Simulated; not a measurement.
Computed with an electronic-structure code, DFT PBE, scalar-relativistic, plane waves, PAW. All cells share a 420 eV cutoff and Γ-centred k meshes spaced about 0.3 Å⁻¹ or finer (0.25 for metals, 2π included). No spin polarisation.

All energies are static (0 K, no zero-point motion).

Two forms of B3C were relaxed alike.

1.

```xyz
8
Lattice="2.0366 1.1758 4.6797 -2.0366 1.1758 4.6797 0.0000 -2.3517 4.6797" Properties=species:S:1:pos:R:3 pbc="T T T"
B    -1.1502   -0.6640    8.6125
B     0.0000    1.3281    8.6125
B     1.1502   -0.6640    8.6125
B    -1.1502    0.6640    5.4267
B     0.0000   -1.3281    5.4267
B     1.1502    0.6640    5.4267
C     0.0000    0.0000    6.2617
C     0.0000    0.0000    7.7775
```

2.

```xyz
16
Lattice="2.8483 1.6445 4.3881 -2.8483 1.6445 4.3881 0.0000 -3.2889 4.3881" Properties=species:S:1:pos:R:3 pbc="T T T"
B    -1.4165   -0.8178    8.5554
B     0.0000    1.6356    8.5554
B    -1.4165    0.8178    4.6090
B     0.0000   -1.6356    4.6090
B     1.4165    0.8178    4.6090
B     1.4165   -0.8178    8.5554
B     0.0000   -1.0550    1.5049
B     0.0000    1.0550   11.6595
B    -0.9136    0.5275    1.5049
B    -0.9136   -0.5275   11.6595
B     0.9136   -0.5275   11.6595
B     0.9136    0.5275    1.5049
C     0.0000    0.0000    5.9641
C     0.0000    0.0000    7.2003
C     0.0000    0.0000    8.5301
C     0.0000    0.0000    4.6343
```

Question: Which form is favoured at zero pressure, and by what margin per atom?

Answer: Cell 1 is lower, by 37 meV/atom. Cell 1 has space group R-3m (No. 166), 8.4 Å³/atom and no gap on its mesh; cell 2 has space group R-3m (No. 166), 7.7 Å³/atom and no gap. Counting B atoms around C (those within 1.25 times the shortest such distance or 1.15 times the sum of covalent radii; the shortest distance is added where it is long for a bond; a slash parts the counts of unlike sites), cell 1 has C 3 and cell 2 has C 3/3 from 2.1 Å. Cell 1 holds B–B units of three or more atoms (shortest 1.77 Å) and C–C pairs (shortest 1.52 Å); cell 2 holds B–B bonds in all directions (shortest 1.71 Å) and C–C units of three or more atoms (shortest 1.24 Å). The lower one is the more open, so pressure narrows the difference. Even the lower one lies +0.30 eV/atom against the reference forms of the elements (uncorrected), so neither is stable at this level. Both come from trial cells of a structure search.

Trial moments fell under 0.15 μB along the way in R-3m; another start might hold them. With atoms moved at random, cell 1 ended within 5 meV/atom of its own energy, in a cell of lower symmetry. Other cells relaxed within their symmetry can be saddle points.

Wall times, where recorded: PBE single point (4 runs, 8 to 16 atoms), 27 to 88 s each on one thread; PBE cell relaxation (2 runs, 8 to 16 atoms), 2.2 to 3.8 min each on one thread; PBE phonon run, 23 min on 3 threads. They ran on Intel Xeon at 2.5 GHz (Skylake/Cascade Lake). Launch command of the longest: `dft run input.yaml --threads 3 --pin off --max-ram 7680MiB --backend cpu --events-out ev --progress --plain --runs-dir out`. The times give a sense of scale, and aren't a controlled comparison. The hosts were shared, so the times are rough. The program was a development build.
